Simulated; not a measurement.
CaFCl (Janus 1T monolayer) at its r2SCAN geometry, run in a plane-wave code at 4 levels of theory. The cell comes from a prototype generator: it can be a known phase or a hypothetical one. Spin polarisation is off.

The LDA input:
```yaml
crystal:
  lattice:
    - [3.7764883386, 0.0, 0.0]
    - [-1.8882441693, 3.2705348383, 0.0]
    - [0.0, 0.0, 29.5385165752]
  atoms:
    - { symbol: Ca, position: [0.0, 0.0, 0.3127080817] }
    - { symbol: F, position: [0.3333333333, 0.6666666667, 0.341583464] }
    - { symbol: Cl, position: [0.6666666667, 0.3333333333, 0.2597692512] }
  periodic: [true, true, false]
kpoints:
  mp_grid: { grid: [12, 12, 1] }
  band_path:
    path: [[0.0, 0.0, 0.0], [0.5, 0.0, 0.0], [0.3333333333, 0.3333333333, 0.0]]
    npoints: 1
hamiltonian:
  xc: lda
scf:
  occupations: { method: fixed }
  n_extra_bands: 4
output:
  forces: true
  stress: true
  eigenvalues: true
  write_density: true
  write_potential: true
  elf: true
  volumetric_format: npy
```

Main results, then, where recorded, the levels near the gap in eV from the Fermi energy (columns number the bands from 0), one row a point of the path (Γ, M, K):
```
Crystal: 3 atoms, lattice volume = 364.834 Å³
Symmetry: 6 space group operations
Space group: P3m1 (ITA 156)
```
```
Basis set: ecut = 420 eV, 7155 PW (Γ)
Bands: 16, of which v1, the nominal top of the filled ones, is band 12 counted from 1 (11 counted from 0)
k-points: 19 of 144 (time reversal used)
Free energy (F): -3616.741186 eV
Fermi energy:    -7.562611 eV
--- Forces (eV/Å), atoms counted from 1 ---
  atom   1  Ca      0.00000      0.00000    -0.05672
  atom   2  F       0.00000      0.00000    -0.29451
  atom   3  Cl      0.00000      0.00000      0.35227
--- 2D stress c σ (N/m, compression-positive) ---
       -1.998609       0.000000       0.000000
        0.000000      -1.998609       0.000000
        0.000000       0.000000       0.000000
  P = ½ c Tr σ = -1.9986 N/m
```
```tsv
band_7	band_8	band_9	band_10	band_11	band_12	band_13	band_14
-3.027	-2.885	-0.845	0.000	0.000	4.929	6.628	6.697
-2.851	-2.661	-1.377	-0.606	-0.399	5.791	6.804	7.843
-3.037	-2.672	-1.118	-0.963	-0.639	6.203	6.791	7.408
```

LDA gives a direct gap of 4.93 eV at Γ.

r2SCAN. Against the first input these blocks differ (the band path and keys that only write files left aside):
```yaml
hamiltonian:
  xc: r2scan
```

```
Basis set: ecut = 500 eV, 9143 PW (Γ)
Bands: 16, of which v1, the nominal top of the filled ones, is band 12 counted from 1 (11 counted from 0)
k-points: 19 of 144 (time reversal used)
Free energy (F): -3721.993464 eV
Fermi energy:    -7.670047 eV
--- Forces (eV/Å), atoms counted from 1 ---
  atom   1  Ca      0.00000      0.00000    -0.00179
  atom   2  F       0.00000      0.00000    -0.00065
  atom   3  Cl      0.00000      0.00000      0.00247
--- 2D stress c σ (N/m, compression-positive) ---
       -0.003230       0.000000       0.000000
        0.000000      -0.003230       0.000000
        0.000000       0.000000       0.000000
  P = ½ c Tr σ = -0.0032 N/m
```
```tsv
band_7	band_8	band_9	band_10	band_11	band_12	band_13	band_14
-3.095	-2.950	-0.831	0.000	0.000	5.644	6.785	7.507
-2.934	-2.746	-1.354	-0.604	-0.388	6.601	7.601	8.656
-3.108	-2.753	-1.099	-0.933	-0.632	7.001	7.613	8.232
```

The r2SCAN gap is direct at Γ: 5.64 eV. The mean stress is close to zero (0.00 N/m).

**Question.** In the first input these blocks are replaced (the band path and keys that only write files left aside):
```yaml
kpoints:
  mp_grid: { grid: [6, 6, 1] }
hamiltonian:
  xc: hse06
```
What comes out?

**Answer.**
```
Basis set: ecut = 420 eV, 7155 PW (Γ)
Bands: 16, of which v1, the nominal top of the filled ones, is band 12 counted from 1 (11 counted from 0)
k-points: 7 of 36 (time reversal used)
Exchange kernel: α = 0.2500, screened, ω = 0.2079 Å⁻¹, Wigner–Seitz truncation, v(0) = 1046.5895 eV·Å³, q-mesh 6×6×1
hybrid outer 1: dexx = +8.474e-3 eV, tail = 1.38e-5 eV
hybrid outer 2: dexx = +3.413e-7 eV, tail = 5.88e-9 eV, Δε = 1.54e-3 eV, ΔF = 1.93e-2 eV/Å
hybrid outer 3: dexx = +2.770e-10 eV, tail = 7.53e-10 eV, Δε = 7.87e-5 eV, ΔF = 2.05e-4 eV/Å
Free energy (F): -3712.484911 eV
Fermi energy:    -8.262066 eV
--- Forces (eV/Å), atoms counted from 1 ---
  atom   1  Ca      0.00000      0.00000    -0.04338
  atom   2  F       0.00000      0.00000      0.04826
  atom   3  Cl      0.00000      0.00000    -0.00494
--- 2D stress c σ (N/m, compression-positive) ---
        0.275105       0.000000       0.000000
        0.000000       0.275105       0.000000
        0.000000       0.000000       0.000000
  P = ½ c Tr σ = 0.2751 N/m
```
```tsv
band_7	band_8	band_9	band_10	band_11	band_12	band_13	band_14
-3.599	-3.465	-0.890	0.000	0.000	6.092	7.330	8.151
-3.443	-3.256	-1.471	-0.635	-0.406	7.670	8.516	9.584
-3.617	-3.261	-1.177	-1.008	-0.658	8.095	8.660	9.483
```
HSE06 gives a direct gap of 6.09 eV at Γ. The mean stress, +0.3 N/m, is small, and the program warns that its thresholds are loose for a hybrid's stress.

**Question.** Another run on the same cell gave
```
Basis set: ecut = 420 eV, 7155 PW (Γ)
Bands: 16, of which v1, the nominal top of the filled ones, is band 12 counted from 1 (11 counted from 0)
k-points: 7 of 36 (time reversal used)
hybrid outer 1: dexx = +1.144e-2 eV, tail = 2.00e-5 eV
hybrid outer 2: dexx = +8.369e-7 eV, tail = 9.63e-9 eV, Δε = 1.73e-3 eV, ΔF = 2.15e-2 eV/Å
hybrid outer 3: dexx = +2.358e-10 eV, tail = 5.16e-10 eV, Δε = 4.54e-5 eV, ΔF = 1.52e-4 eV/Å
Free energy (F): -3713.054279 eV
Fermi energy:    -8.656182 eV
--- Forces (eV/Å), atoms counted from 1 ---
  atom   1  Ca      0.00000      0.00000    -0.04439
  atom   2  F       0.00000      0.00000      0.04180
  atom   3  Cl      0.00000      0.00000      0.00259
--- 2D stress c σ (N/m, compression-positive) ---
        0.237433       0.000000       0.000000
        0.000000       0.237433       0.000000
        0.000000       0.000000       0.000000
  P = ½ c Tr σ = 0.2374 N/m
```
```tsv
band_7	band_8	band_9	band_10	band_11	band_12	band_13	band_14
-3.626	-3.496	-0.903	0.000	0.000	6.781	7.771	8.665
-3.469	-3.284	-1.493	-0.646	-0.412	8.440	9.274	10.297
-3.645	-3.290	-1.195	-1.023	-0.669	8.866	9.434	10.262
```
Which level of theory and mesh gave it?

**Answer.** It is PBE0, judged by the exchange loop and the size of the gap (a near hybrid could fit too), on 6×6×1; the blocks that differ from the first input, but for the band path:
```yaml
kpoints:
  mp_grid: { grid: [6, 6, 1] }
hamiltonian:
  xc: pbe0
```
With PBE0 the gap is 6.78 eV and direct, at Γ. The mean stress, +0.2 N/m, is small, and the program warns that its thresholds are loose for a hybrid's stress.

The hybrids run on coarser meshes, which limits their stresses and small splittings of levels.

Totals of different functionals can't be compared.

For some runs the program warns that the potential is rough where the density is thin, which bears on empty states near the vacuum.

Wall-clock times with 3 atoms in the input: LDA single point, 5.1 s; PBE band structure, 6.6 s; r2SCAN single point, 11 s; PBE relaxation, 27 s; r2SCAN relaxation, 40 s; HSE06 single point, 2 min; PBE0 single point, 2 min. They ran on 4 threads of Arm Neoverse V1. Launch command: `dft run input.yaml --threads 4 --pin off --max-ram 5529MiB --backend cpu --events-out ev --progress --plain --runs-dir out`. Each time covers all that its run computed. The hosts were shared, and the program was a development build.
